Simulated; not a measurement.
All numbers below come from DFT PBE, scalar-relativistic, plane waves, PAW. Settings: cutoff 420 eV, Γ-centred meshes spaced at most about 0.3 Å⁻¹ (2π included), Gaussian smearing. No spin polarisation.

Each guess is relaxed in cell and atoms at zero pressure, on a coarse mesh first where it starts far from rest and then on a converged one. The steps can't lower the symmetry of the start, but it can rise. Energies are static (0 K, no zero-point motion).

Two unrelaxed guesses for Al2GaN3:

A.

```yaml
crystal:
  lattice:
    - [5.83401, 0.00000, 0.00000]
    - [-2.91700, 5.05240, 0.00000]
    - [0.00000, 0.00000, 5.47185]
  atoms:
    - { symbol: Al, position: [0.66667, 0.00000, 0.00000] }
    - { symbol: Al, position: [0.33333, 0.33333, 0.00000] }
    - { symbol: Al, position: [0.00000, 0.66667, 0.00000] }
    - { symbol: Al, position: [0.00000, 0.00000, 0.50000] }
    - { symbol: Ga, position: [0.66667, 0.33333, 0.50000] }
    - { symbol: Ga, position: [0.33333, 0.66667, 0.50000] }
    - { symbol: N, position: [0.66667, 0.00000, 0.37500] }
    - { symbol: N, position: [0.33333, 0.33333, 0.37500] }
    - { symbol: N, position: [0.00000, 0.66667, 0.37500] }
    - { symbol: N, position: [0.00000, 0.00000, 0.87500] }
    - { symbol: N, position: [0.66667, 0.33333, 0.87500] }
    - { symbol: N, position: [0.33333, 0.66667, 0.87500] }
```

B.

```yaml
crystal:
  lattice:
    - [-1.68122, 1.68122, 7.13281]
    - [1.68122, -1.68122, 7.13281]
    - [1.68122, 1.68122, -7.13281]
  atoms:
    - { symbol: Al, position: [0.66667, 0.66667, 0.00000] }
    - { symbol: Al, position: [0.33333, 0.33333, 0.00000] }
    - { symbol: Ga, position: [0.00000, 0.00000, 0.00000] }
    - { symbol: N, position: [0.83333, 0.83333, 0.00000] }
    - { symbol: N, position: [0.50000, 0.50000, 0.00000] }
    - { symbol: N, position: [0.16667, 0.16667, 0.00000] }
```

Question: Which guess leads to the lower structure, and by how much?

Answer: A ends lower, by 297 meV/atom. A: P31m at 13.4 Å³/atom → P31m at 11.0 Å³/atom; B: I4/mmm at 13.4 Å³/atom → I4/mmm at 8.9 Å³/atom. Counting N atoms around Al and Ga (those within 1.25 times the shortest such distance or 1.15 times the sum of covalent radii), the end of A has Al 4, Ga 4 and the end of B has Al 6, Ga 6. End of A. Conventional cell: a = 5.469 Å, c = 5.103 Å. Al on a site of symmetry m has 4 N at 1.91–1.92 Å; Ga is surrounded by 4 N at 1.96–1.98 Å; N on a site of symmetry m has 2 Al at 1.89–1.91 Å and 2 Ga at 1.96 Å; 3 more sites not described. End of B. Conventional cell: a = 2.927 Å, c = 12.437 Å. Around Al lie 6 N at 2.02–2.09 Å; Ga has 6 N at 2.07–2.11 Å; N on a site of symmetry 4mm is surrounded by 5 Al at 2.02–2.07 Å and 1 Ga at 2.11 Å; 1 more site not described.

Cells without such a test can be saddle points. Shaken at random and relaxed again, the end of B came back. Neither end is the lowest form computed: that has Al and Ga ordered on wurtzite sites, space group Cmc2_1 (No. 36) and lies 3 meV/atom below the better end. Some types were kept out of the candidates beforehand, so the set may lack a known form.
